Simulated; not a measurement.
**Phonons of UAs2-type PaAs2**

Method: PBEsol, scalar-relativistic; collinear spin; PAW, 420 eV, Gaussian smearing of 0.15 eV. The datasets are the program's generated set soft_2.

```cif
data_structure
_symmetry_space_group_name_H-M 'P 1'
_symmetry_Int_Tables_number 1
_cell_length_a 3.9715
_cell_length_b 3.9715
_cell_length_c 8.0110
_cell_angle_alpha 90.000
_cell_angle_beta 90.000
_cell_angle_gamma 90.000
_cell_volume 126.36
loop_
_atom_site_label
_atom_site_type_symbol
_atom_site_fract_x
_atom_site_fract_y
_atom_site_fract_z
_atom_site_occupancy
Pa1 Pa 0.50000 0.00000 0.28109 1
Pa2 Pa 0.00000 0.50000 0.71891 1
As1 As 0.50000 0.00000 0.64256 1
As2 As 0.00000 0.50000 0.35744 1
As3 As 0.00000 0.00000 0.00000 1
As4 As 0.50000 0.50000 0.00000 1
```

The start was a prototype's sites filled with these elements; the Crystallography Open Database holds the compound in this structure.

Moments typed, the run going on from the state of an earlier one (μB, in the order of the atoms): 0.05, 0.05, 0.0, 0.0, 0.0, 0.0.

The moments died out.

Force constants come from finite displacements in a 2×2×1 supercell (the unit cell's 8×8×4 k-mesh, folded to it); the long-range dipole term is not included. Points in reciprocal vectors of this cell: Γ = (0.000, 0.000, 0.000), X = (0.000, 0.500, 0.000), M = (0.500, 0.500, 0.000), Z = (0.000, 0.000, 0.500), R = (0.000, 0.500, 0.500), A = (0.500, 0.500, 0.500).

The supercell isn't repeated along every axis, so wave vectors with a part along such an axis can't be had from it and are left out, and thermodynamic sums miss that dispersion.

Frequencies at the named points (cm⁻¹, imaginary ones negative):
```
point                                                             ω (cm⁻¹)
    Γ      0 0 0 68 68 105 105 110 162 162 163 167 179 193 196 196 201 201
    X  81 81 89 89 125 125 128 128 139 139 163 163 183 183 184 184 198 198
    M    84 84 87 87 95 95 108 108 153 153 172 172 173 173 192 192 200 200
```

Q: Is the structure dynamically stable along this path, and where does the spectrum end?

A: Yes: no branch is imaginary beyond numerical noise. The highest frequency is 204 cm⁻¹, between M and Γ. Points that don't fit the supercell are interpolated.

Q: What does the harmonic approximation give for the vibrational free energy, entropy and heat capacity?

A: Zero-point energy 26.0 meV/atom.
```json
{"T (K)": "100", "F_vib (meV/atom)": "21.0", "S (J/K per mole of atoms)": "13.2", "C_V (J/K per mole of atoms)": "17.8"}
{"T (K)": "200", "F_vib (meV/atom)": "-0.6", "S (J/K per mole of atoms)": "27.5", "C_V (J/K per mole of atoms)": "22.8"}
{"T (K)": "300", "F_vib (meV/atom)": "-34.3", "S (J/K per mole of atoms)": "37.0", "C_V (J/K per mole of atoms)": "23.9"}
{"T (K)": "400", "F_vib (meV/atom)": "-76.4", "S (J/K per mole of atoms)": "44.0", "C_V (J/K per mole of atoms)": "24.4"}
{"T (K)": "500", "F_vib (meV/atom)": "-124.9", "S (J/K per mole of atoms)": "49.4", "C_V (J/K per mole of atoms)": "24.6"}
{"T (K)": "600", "F_vib (meV/atom)": "-178.5", "S (J/K per mole of atoms)": "53.9", "C_V (J/K per mole of atoms)": "24.7"}
{"T (K)": "700", "F_vib (meV/atom)": "-236.4", "S (J/K per mole of atoms)": "57.7", "C_V (J/K per mole of atoms)": "24.8"}
{"T (K)": "800", "F_vib (meV/atom)": "-298.0", "S (J/K per mole of atoms)": "61.0", "C_V (J/K per mole of atoms)": "24.8"}
{"T (K)": "900", "F_vib (meV/atom)": "-362.8", "S (J/K per mole of atoms)": "64.0", "C_V (J/K per mole of atoms)": "24.8"}
{"T (K)": "1000", "F_vib (meV/atom)": "-430.5", "S (J/K per mole of atoms)": "66.6", "C_V (J/K per mole of atoms)": "24.8"}
```

The highest mode, 204 cm⁻¹, is worth 290 K. At 300 K the heat capacity has reached 96 % of the classical limit 3R = 24.9 J/K per mole of atoms, since all modes lie under k_BT.

The crystal is a metal or nearly so; low and unstable modes depend on mesh and smearing.

Run time: 11 min on 4 threads of Arm Neoverse V1, with other jobs on the host, peak memory 6.6 GiB.

Scalar-relativistic only: spin–orbit splittings of the heavy atoms' levels are missing.
